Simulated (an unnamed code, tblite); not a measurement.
## A script for CdSiN$_{2}$ (GFN1-xTB)

These are simulated results from tblite 0.8.0, not measurements. The cell was built from a prototype and was relaxed with r2SCAN in plane waves (unnamed code). It may be hypothetical. All runs are without spin polarisation.

It is orthorhombic, Pmn2_1 (No. 31); conventional cell a = 3.080 Å, b = 6.434 Å, c = 4.782 Å, 11.85 Å³ an atom. Around Cd lie 5 N at 2.24–2.54 Å; around Si lie 4 N at 1.66–1.84 Å; around N lie 1 Si at 1.66 Å and 4 Cd at 2.24–2.54 Å; around N lie 3 Si at 1.78–1.84 Å and 1 Cd at 2.49 Å.

tblite solves periodic systems at the zone centre alone, so the script builds a cluster of 3×2×2 conventional cells (96 atoms), which folds in a coarse mesh of k points.

The script, run.py:

```python
import json
from ase import Atoms
from ase.build import make_supercell
from ase.units import Bohr, GPa, Hartree
from tblite.interface import Calculator

atoms = Atoms(['Cd', 'Si', 'Cd', 'Si', 'N', 'N', 'N', 'N'],
              cell=[[3.08036501, 0.0, 0.0], [0.0, 6.43417637, 0.0], [0.0, 0.0, 4.78212885]],
              scaled_positions=[[0.0, 0.100504777, 0.028996697], [0.5, 0.593405004, 0.012813715], [0.5, 0.899495223, 0.528996697], [0.0, 0.406594996, 0.512813715], [0.0, 0.150841326, 0.556399456], [0.5, 0.522950824, 0.651790131], [0.5, 0.849158674, 0.056399456], [0.0, 0.477049176, 0.151790131]],
              pbc=True)
cluster = make_supercell(atoms, [[3, 0, 0], [0, 2, 0], [0, 0, 2]])
calc = Calculator('GFN1-xTB', cluster.numbers, cluster.positions / Bohr, lattice=cluster.cell[:] / Bohr, periodic=cluster.pbc)
calc.set('temperature', 0.02 / Hartree)
calc.set('max-iter', 150)
res = calc.singlepoint()
levels = res.get('orbital-energies') * Hartree
nv = round(res.get('orbital-occupations').sum() / 2)
cells = len(cluster) // len(atoms)
out = {'energy_per_cell': res.get('energy') * Hartree / cells, 'homo': levels[nv - 1], 'lumo': levels[nv],
       'stress': (-res.get('virial') * Hartree / cluster.get_volume() / GPa).tolist(), 'charges': res.get('charges')[:len(atoms)].tolist(), 'electrons': 2 * nv / cells}
json.dump(out, open('results.json', 'w'))
for key, value in out.items():
    print(key, value)
```

Command: `python run.py`.

The log:

```
------------------------------------------------------------
  cycle        total energy    energy error   density error
------------------------------------------------------------
      1     -173.8679035591  -1.7437732E+02   1.0830390E+00
      2     -41.35449022708   1.3251341E+02   1.4186455E+00
      3     -199.8140815019  -1.5845959E+02   5.8470076E-01
      4     -217.4133219816  -1.7599240E+01   9.8430402E-02
      5     -216.6169999154   7.9632207E-01   1.3294183E-01
      6     -217.6797107048  -1.0627108E+00   5.4636992E-02
      7     -217.9243715500  -2.4466085E-01   9.3663236E-03
      8     -217.9254874430  -1.1158930E-03   5.6578435E-03
      9     -217.9272252459  -1.7378029E-03   4.1382988E-03
     10     -217.9276018304  -3.7658448E-04   3.1114918E-03
     11     -217.9281820763  -5.8024596E-04   6.5320195E-04
     12     -217.9282057840  -2.3707666E-05   8.6405535E-05
     13     -217.9282062547  -4.7074749E-07   3.6557659E-05
     14     -217.9282063720  -1.1725953E-07   2.3815827E-05
     15     -217.9282063946  -2.2653950E-08   2.1275345E-05
     16     -217.9282064201  -2.5485491E-08   2.2590355E-06
------------------------------------------------------------

energy_per_cell -494.1773792080192
homo -13.752692343763679
lumo -13.429101441102121
stress [[10.187465027226843, 7.635975256784575e-07, -2.0982541079896233e-06], [7.635975242629069e-07, 13.157745257229209, -1.7104823430661518e-06], [-2.0982541077104925e-06, -1.7104823433421888e-06, 23.96329880716754]]
charges [0.1449640902905175, 0.35906862056101885, 0.14480482791025717, 0.3590734636363917, -0.2739717098439567, -0.2299950707477174, -0.27392446915138047, -0.23001379361552754]
electrons 32.0
```

The cycle table is in hartree for the whole cluster, and the lines after it are in eV (the energy for one cell). The printed stress is in GPa and positive in compression, and the pressure is its mean diagonal.

GFN1-xTB gives a gap of 0.32 eV. On the same cell, plane-wave PBE (unnamed code, 8×4×6 k points and the special points) gives a gap of 0.37 eV and r2SCAN a gap of 0.69 eV; on shared hosts these took about 22 and 49 core-seconds on the 8-atom cell. Semilocal gaps usually lie below measured ones. xTB was fitted to molecules, so gaps, charges and pressures of solids can be far off, and the gap also depends on the size of the cluster.

The same script was run on cells scaled at fixed shape and fractional coordinates:

| volume (Å³/atom) | energy (meV/atom) | pressure (GPa, positive in compression) | gap (eV) |
| --- | --- | --- | --- |
| 10.43 | 253.1 | 44.28 | 1.02 |
| 11.14 | 95.2 | 27.79 | 0.64 |
| 11.85 | 0.0 | 15.77 | 0.32 |
| 12.56 | -49.6 | 7.19 | 0.07 |
| 13.27 | -68.3 | 1.22 | 0.03 |

The minimum lies beyond the largest of these volumes.

xTB was fitted mostly to molecules, and a small cluster samples few k points, so gaps, pressures and kinks along a curve can be far from a solid's.

Spin-orbit coupling is left out.
